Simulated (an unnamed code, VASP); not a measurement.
**Two plane-wave programs on TaS2**

```
Ta S
1.0
     3.34386    0.00000    0.00000
    -1.67193    2.89587    0.00000
     0.00000    0.00000   32.00000
Ta S
1 2
Direct
  0.00000 0.00000 0.50000
  0.33333 0.66667 0.54820
  0.66667 0.33333 0.45180
```

The cell was built by a generator and needn't be a form met in nature.

Alike in both runs: functional PBE; dispersion D3(BJ); k mesh 15 × 15 × 1; occupations gaussian, width 0.1 eV; no spin polarisation.

The unnamed code relaxed the structure, and its values are those at the end. VASP's run is a single point on that final structure, the one shown.

|  | VASP | unnamed code |
| --- | --- | --- |
| version | VASP 6.6.1 | unnamed code |
| potentials or method | VASP PAW PBE potentials, release 64 (Ta_pv, S) | scalar-relativistic, plane waves, PAW |
| plane-wave cutoff (eV) | 520 | 420 |
| valence electrons in the cell | 23 | 25 |

VASP gave:

- gap on the k mesh at the Fermi level (eV): none
- work function, face that differs most (eV): 5.05

Estimate the unnamed code's values.

gap on the k mesh at the Fermi level (eV): none; work function, face that differs most (eV): 5.08.

A gap of «none» marks a metal or a gap that the smearing closes. The two sets of potentials don't hold the same shells in valence.

Spin-orbit coupling is left out, which matters for the levels of Ta.
